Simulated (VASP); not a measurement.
Lu: single point with PBE

Lu:

```
Lu
1.0
     3.20283    0.00000    0.00000
     0.00000    3.20283    0.00000
     0.00000    0.00000    3.20283
Lu
1
Direct
  0.00000 0.00000 0.00000
```

This isn't the form of Lu at room conditions, which is hcp.

```yaml
Program: VASP 6.6.1
Task: single point
Functional: PBE
Potentials_or_basis: VASP PAW PBE potentials, release 64 (Lu)
Cutoff: 520 eV
k_mesh: 13 × 13 × 13
Occupations: fermi-dirac, width 0.03 eV
Spin: no spin polarisation
Dipole_correction: no
Further_INCAR_settings: ALGO = Normal; EDIFF = 1e-06; NBANDS = 18
```

```yaml
Pressure: 0.1 GPa
Band_gap_on_the_k_mesh: none (metal or under the smearing width)
```

Levels at points of the mesh, in eV from the Fermi level:
| k point | band 8 | band 9 | band 10 | band 11 | band 12 | band 13 | band 14 | band 15 | band 16 | band 17 |
| --- | --- | --- | --- | --- | --- | --- | --- | --- | --- | --- |
| (0.00, 0.00, 0.00) | -5.44 | -5.41 | -5.41 | -5.41 | -5.38 | -0.40 | -0.40 | 6.00 | 6.00 | 6.00 |

Run time: 17 s on 1 thread of Intel(R) Xeon(R) Platinum 8488C (Sapphire Rapids) (shared host), peak memory 0.17 GiB.

The run has no spin-orbit coupling, so splittings on Lu are missing.
